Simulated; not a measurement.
An ordered 8-atom cell of ScIn3N4 on the wurtzite lattice (Cm) was put through the program (plane waves). The geometry is the r2SCAN minimum.

The cell:
```cif
data_structure
_symmetry_space_group_name_H-M 'P 1'
_symmetry_Int_Tables_number 1
_cell_length_a 6.6538
_cell_length_b 6.6538
_cell_length_c 6.1190
_cell_angle_alpha 117.318
_cell_angle_beta 117.318
_cell_angle_gamma 30.875
_cell_volume 122.25
loop_
_atom_site_label
_atom_site_type_symbol
_atom_site_fract_x
_atom_site_fract_y
_atom_site_fract_z
_atom_site_occupancy
In1 In 0.00268 0.00268 0.33331 1
In2 In 0.25177 0.25177 0.91902 1
N1 N 0.81012 0.81012 0.15032 1
N2 N 0.05966 0.05966 0.72645 1
In3 In 0.49960 0.49960 0.83394 1
Sc1 Sc 0.75312 0.75312 0.42115 1
N3 N 0.30655 0.30655 0.63415 1
N4 N 0.56652 0.56652 0.23166 1
```

Output, abridged:
```
scf.n_extra_bands = 6 over 35 filled bands (N_el = 70.0): the run solves 41 bands
Crystal: 8 atoms, lattice volume = 122.252 Å³
Basis set: ecut = 420 eV, 2361 PW (Γ)
Bands: 41, of which v1, the nominal top of the filled ones, is band 35 counted from 1 (34 counted from 0)
Symmetry: 2 space group operations
Space group: Cm (ITA 8)
k-points: 114 of 384 (time reversal used)
preconditioner: auto → Resta (q_TF=auto, 2.486 Å⁻¹)  ε∞=4.6  [insulator: Δε(μ)=0.745 eV  σ=0.020 eV  ℏωp=27.7 eV]
SCF converged after 8 iterations
Free energy (F): -20467.865743 eV
Fermi energy:    9.405118 eV
--- Forces (eV/Å), atoms counted from 1 ---
  atom   1  In      0.00534      0.00000    -0.01721
  atom   2  In      0.02077      0.00000      0.00493
  atom   3  N     -0.09771      0.00000      0.09151
  atom   4  N       0.00390      0.00000      0.00164
  atom   5  In    -0.02570      0.00000      0.00143
  atom   6  Sc    -0.00901      0.00000      0.01005
  atom   7  N     -0.01622      0.00000    -0.15231
  atom   8  N       0.11861      0.00000      0.05998
--- Stress (GPa, compression-positive) ---
        3.381760       0.000000       0.059958
        0.000000       3.253634       0.000000
        0.059958       0.000000       3.305683
  P = ⅓ Tr σ = 3.3137 GPa (33.137 kbar)
--- Band table (eV; the first three rows and the last of 114) ---
  k-point 0: bands = […, 8.0704, 8.1128, 8.2227, 8.9073, 8.9297, 9.0047, 9.7648, 12.4645, 12.7292, 13.3029, …]
  k-point 1: bands = […, 7.9041, 8.0970, 8.3137, 8.3755, 8.9081, 8.9713, 10.4303, 12.6290, 12.8028, 13.3613, …]
  k-point 2: bands = […, 7.7466, 7.7565, 8.2275, 8.3324, 8.9362, 8.9614, 11.3687, 12.6800, 13.2030, 13.4770, …]
  k-point 113: bands = […, 7.7634, 8.0499, 8.1902, 8.5188, 8.5909, 8.7278, 11.9790, 12.2756, 13.6191, 13.7898, …]
```

Task: Which of these blocks stood in the input: relax, gw, phonons, dielectric, magnetization (spin_orbit)?

Result: None of them. A single point prints forces and stress when the output block asks for them.

Task: Which k mesh was typed?

Result: 8×8×6, Γ-centred. Other answers can fit too; this one was computed.

Task: How were the bands filled?

Result: With smearing of width σ = 0.02 eV (Fermi-Dirac in this run).

Task: Which functional?

Result: PBE. There is no exchange loop, so no exact exchange. The compression on the r2SCAN cell fits PBE, which tends to larger cells. Close relatives of this functional can't be ruled out from these lines alone.

Run as `dft run input.yaml --threads 4 --pin off --max-ram 6451MiB --backend cpu --events-out ev --progress --plain --runs-dir out`. It took 24 s on 4 threads of Arm Neoverse V2, with other jobs on the host, load about 0.8 per core; peak host memory 0.8 GiB.

The cell comes from a prototype generator: it can be a known phase or a hypothetical one. Spin polarisation is off.

The runs are scalar-relativistic, without spin-orbit coupling.
